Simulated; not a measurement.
This SiB3 structure is the end of a relaxation. The cell was found from a structure generator's guess, not taken from experiment.

These are results of an electronic-structure code, DFT PBE, scalar-relativistic, plane waves, PAW, not measurements. Cutoff 420 eV, Γ-centred mesh, Gaussian smearing, no spin polarisation.

```xyz
4
Lattice="3.1232 0.0000 0.0000 0.0000 3.1232 0.0000 0.0000 0.0000 3.1232" Properties=species:S:1:pos:R:3 pbc="T T T"
Si    1.5616    1.5616    1.5616
B     0.0000    1.5616    0.0000
B     1.5616    0.0000    0.0000
B     0.0000    0.0000    1.5616
```

The zero of energy is the elements' standard structures at the same level; no fitted shifts are applied.

Question: Find its symmetry and describe it.

Answer: Pm-3m (No. 221), the Cu3Au (L1_2) type. Conventional cell: a = 3.123 Å. Si is surrounded by 12 B at 2.21 Å; B is surrounded by 4 Si at 2.21 Å and 8 B at 2.21 Å.

Question: What is its formation energy per atom?

Answer: +1.37 eV/atom. The separate elements lie lower, so it is unstable against them.

Question: Is it a metal?

Answer: Yes, bands cross the Fermi level on the 14×14×14 mesh.

The last run used a 14×14×14 mesh for its 4-atom cell and Gaussian smearing of 0.10 eV. The cell is a metal run without spin; a magnetic state may lie lower. Symmetry constrained the relaxation, so the result can be a saddle point.

Wall-clock times with 4 atoms in the input, where recorded: PBE single point, 2.2 s; PBE cell relaxation (2 runs), 13 to 15 s each. They ran on one thread of Arm Neoverse V1. Launch command: `dft run input.yaml --threads 1 --pin off --max-ram 2048MiB --backend cpu --events-out ev --progress --plain --runs-dir out`. Each time covers all that its run computed. The hosts were shared with other jobs. The program was a development build.
